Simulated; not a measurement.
Theory: DFT PBE, scalar-relativistic, plane waves, PAW. Settings: cutoff 420 eV, Γ-centred meshes spaced at most about 0.3 Å⁻¹, and about 0.25 Å⁻¹ or finer for metals (2π included), Gaussian smearing. No spin polarisation.

Temperature and zero-point effects are left out.

Two forms of TaGe3W2 were relaxed alike.

A.

```
Ta Ge W
1.0
     2.73454   -4.76574    0.00000
     2.73454    4.76574    0.00000
     0.00000    0.00000    4.36239
Ta Ge W
1 3 2
Cartesian
  2.7345 0.0000 0.0000
  0.0000 0.0000 0.0000
  2.7345 -1.6447 2.1812
  2.7345 1.6447 2.1812
  1.3673 2.3829 0.0000
  1.3673 -2.3829 0.0000
```

B.

```
Ta Ge W
1.0
     5.42591    0.00000    0.00000
    -2.71296    4.69898    0.00000
     0.00000    0.00000    7.68106
Ta Ge W
2 6 4
Direct
  0.00000 0.00000 0.50000
  0.00000 0.00000 0.00000
  0.33970 0.00000 0.25000
  0.66030 0.00000 0.75000
  0.00000 0.33970 0.25000
  0.00000 0.66030 0.75000
  0.66030 0.66030 0.25000
  0.33970 0.33970 0.75000
  0.66667 0.33333 0.50000
  0.33333 0.66667 0.00000
  0.33333 0.66667 0.50000
  0.66667 0.33333 0.00000
```

Question: Which form is favoured at zero pressure, and by what margin per atom?

Answer: B is lower, by 31 meV/atom. A has space group Cmmm (No. 65), 19.0 Å³/atom and no gap on its mesh; B has space group P6_3/mcm (No. 193), 16.3 Å³/atom and no gap. The denser one is the lower, and pressure would at first widen the difference. Even the lower one lies +0.12 eV/atom against the reference forms of the elements (uncorrected), so neither is stable at this level. In A, around Ta lie 6 Ge at 2.73 Å and 4 W at 2.75 Å; Ge on a site of symmetry mmm has 2 Ta at 2.73 Å and 4 W at 2.75 Å; W has 6 Ge at 2.68–2.75 Å, 2 W at 2.73 Å and 2 Ta at 2.75 Å; 1 more site not described. In B, Ta is surrounded by 6 Ge at 2.66 Å and 6 W at 3.13 Å; Ge is surrounded by 4 W at 2.63 Å, 2 Ta at 2.66 Å and 6 Ge at 3.10–3.19 Å; W has 6 Ge at 2.63 Å, 3 W at 3.13 Å and 3 Ta at 3.13 Å. Both come from invented guesses.

These runs have no spin–orbit coupling, which can matter for Ta and W. Cells relaxed within their symmetry can be saddle points.
